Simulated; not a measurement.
Lattice dynamics at Γ of BaSrTi2O6 (cubic perovskite sites, P4/mmm)

Perturbation theory with PBEsol on the PBEsol cell, ground state and force constants on a 6×6×4 mesh. Note: simulated data, non-magnetic, for a generated structure that need not be the stable one.

The symmetry is P4/mmm (No. 123, tetragonal); a = 3.931 Å, c = 7.859 Å in the conventional setting, 12.15 Å³ an atom. Sr has 12 O at 2.74–2.78 Å; Ti has 6 O at 1.93–2.00 Å; O has 2 Ti at 1.97 Å and 2 Sr at 2.74 Å and 2 Ba at 2.82 Å; O has 2 Ti at 1.93 Å and 4 Sr at 2.78 Å; Ba has 12 O at 2.78–2.82 Å; O has 2 Ti at 2.00 Å and 4 Ba at 2.78 Å.

```
CELL_PARAMETERS angstrom
3.93139 0.00000 0.00000
0.00000 3.93139 0.00000
0.00000 0.00000 7.85858
ATOMIC_POSITIONS crystal
Sr 0.00000 0.00000 0.00000
Ti 0.50000 0.50000 0.24549
O 0.00000 0.50000 0.24236
O 0.50000 0.00000 0.24236
O 0.50000 0.50000 0.00000
Ba 0.00000 0.00000 0.50000
Ti 0.50000 0.50000 0.75451
O 0.00000 0.50000 0.75764
O 0.50000 0.00000 0.75764
O 0.50000 0.50000 0.50000
```

Optical modes without the longitudinal term (negative means imaginary):

| ω (cm⁻¹) | degeneracy | IR intensity, summed over the level ((D/Å)²/amu) |
| --- | --- | --- |
| -139 | 1 | 158.77 |
| -136 | 2 | 315.46 |
| -54 | 2 | 0.00 |
| 105 | 2 | 1.66 |
| 157 | 1 | 0.06 |
| 160 | 2 | 0.89 |
| 162 | 1 | 1.36 |
| 182 | 2 | 0.00 |
| 253 | 2 | 0.13 |
| 257 | 1 | 0.00 |
| 277 | 1 | 0.00 |
| 300 | 1 | 0.00 |
| 327 | 2 | 2.44 |
| 465 | 2 | 0.00 |
| 487 | 1 | 12.16 |
| 498 | 2 | 32.28 |
| 526 | 1 | 0.00 |
| 718 | 1 | 5.64 |

3 optical levels at Γ are imaginary (139i, 136i, 54i cm⁻¹, printed negative): the cell isn't a minimum and would distort. Of the real levels 9 are infrared active, the strongest at 498 cm⁻¹.

The electronic dielectric tensor ε∞ is 6.52 along x and y, 6.53 along z. Born charges, averaged over directions: Sr +2.56, Ti +7.32, O -3.35 to -3.32, Ba +2.78 e. The program notes that the ground state's band table doesn't vouch for all the bands that the response reads.

For comparison, on the r2SCAN cell the mean ε∞ is 5.85 with r2SCAN (ground state on 6×6×4; least gap 2.21 eV).

Spin-orbit coupling is left out.

Timing: 7 timed runs behind this needed 9 to 57 s of wall time each (median 32 s), on 2 threads of AMD EPYC 7R13 (Zen 3), plus one NVIDIA H100 GPU for 2 of the runs. For example: PBE band structure (10 atoms), 9 s on 2 threads; r2SCAN single point (10 atoms), 12 s on 2 threads; PBE relaxation (10 atoms), 31 s on 2 threads; PBEsol relaxation (10 atoms), 32 s on 2 threads; r2SCAN relaxation (10 atoms), 43 s on 2 threads; PBEsol phonon run, 57 s on one NVIDIA H100 GPU, with 2 threads. The times give a sense of scale, and aren't a controlled comparison. The hosts were shared, and the program was a development build.
